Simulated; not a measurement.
**Structures of Zr₂H₃: which is lowest?**

Plane-wave DFT with scalar-relativistic PAW potentials, cutoff 420 eV, Γ-centred meshes chosen by cell and gap, Gaussian smearing with energies taken to zero width. Every cell was relaxed (cell and atoms) in a run of its own, within the symmetry of its start. Functional: PBE.

Relaxed structures (starts from databases or built by putting these elements on another compound's sites):
A. Pn-3m, 10 atoms in the computed cell, a = 4.774 Å; sites (symmetry × multiplicity) Zr .-3m × 4, H -42.m × 6; start: built
B. R-3m, 5 atoms in the computed cell, a = 3.150 Å, c = 22.774 Å; sites (symmetry × multiplicity) Zr 3m × 6, H -3m × 3 + 3m × 6; start: built

Problem. Rank them by energy. Could pressure change the order?

Solution.
| structure | group | E − E(lowest) (meV/atom) | V (Å³/atom) | gap on mesh (eV) |
| --- | --- | --- | --- | --- |
| A | Pn-3m | 0.0 | 10.88 | 0.00 |
| B | R-3m | 270 | 13.05 | 0.00 |

A is lowest, 270 meV/atom under B. The lowest is also the densest of these, so pressure wouldn't bring one of the others in at first order. Other structures may lie lower than all of these, and vibrations aren't counted.

Cost: of two timed runs behind this (PBE cell relaxation; inputs of 5 to 10 atoms), the shorter took 38 s of wall time and the longer 4.3 min, on one thread of Intel Xeon Platinum 8259CL (Skylake/Cascade Lake). The hosts were shared with other jobs. The program was a development build.
